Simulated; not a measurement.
Theory: DFT PBE, scalar-relativistic, plane waves, PAW. All cells share a 420 eV cutoff and Γ-centred k meshes spaced at most about 0.3 Å⁻¹ (about 0.25 or finer for metals, 2π included). No spin polarisation.

These are static total energies at zero pressure.

Two relaxed structures of Li3ZrN2:

A. Space group P4mm (No. 99), tetragonal, a = 3.182 Å, c = 8.647 Å. Li on its first site is surrounded by 1 N at 1.95 Å, 4 Li at 3.18 Å, 4 Zr at 3.25 Å and 4 Li at 3.39 Å; Li on its second site is surrounded by 5 N at 2.25–2.27 Å, 4 Zr at 2.93 Å, 4 Li at 2.94 Å and 4 Li at 3.18 Å; Li on its third site has 1 N at 1.85 Å, 4 Li at 2.94 Å, 4 Li at 3.18 Å and 4 Li at 3.39 Å; Zr has 1 N at 1.91 Å, 4 N at 2.29 Å, 4 Li at 2.93 Å, 4 Zr at 3.18 Å and 4 Li at 3.25 Å; around N on its first site lie 1 Li at 1.95 Å, 1 Li at 2.27 Å and 4 Zr at 2.29 Å; 1 more site not described.

B. Space group Pm (No. 6), monoclinic, a = 4.843 Å, b = 3.392 Å, c = 4.858 Å, β = 90.6°. Li on its first site has 1 N at 2.07 Å, 2 N at 2.36 Å, 1 Zr at 2.82 Å, 4 Li at 2.84 Å, 4 Li at 3.12–3.20 Å, 1 Zr at 3.28 Å and 2 Li at 3.39 Å; Li on its second site has 3 N at 2.15 Å, 1 Li at 2.46 Å, 2 Li at 2.84 Å and 4 Zr at 3.02–3.10 Å; Li on its third site has 2 N at 2.05 Å, 1 N at 2.22 Å, 1 Li at 2.46 Å, 2 Li at 2.84 Å and 4 Zr at 2.99–3.02 Å; Zr has 3 N at 2.02–2.07 Å, 1 Li at 2.82 Å, 8 Li at 2.99–3.10 Å, 1 Li at 3.28 Å and 2 Zr at 3.39 Å; around N on its first site lie 1 Zr at 2.02 Å and 5 Li at 2.05–2.15 Å; 1 more site not described.

Problem. Which form is favoured at zero pressure, and by what margin per atom?

Solution. A is lower, by 98 meV/atom. A has space group P4mm (No. 99), 14.6 Å³/atom and no gap on its mesh; B has space group Pm (No. 6), 13.3 Å³/atom and no gap. Counting N atoms around Li and Zr (those within 1.25 times the shortest such distance or 1.15 times the sum of covalent radii, 1.27 where that leaves under three; a plus sign parts nearer from farther groups; a slash parts the counts of unlike sites), A has Li 1/5, Zr 1+4 and B has Li 1+2/3, Zr 3. Both come from invented guesses.

Cells relaxed within their symmetry can be saddle points.
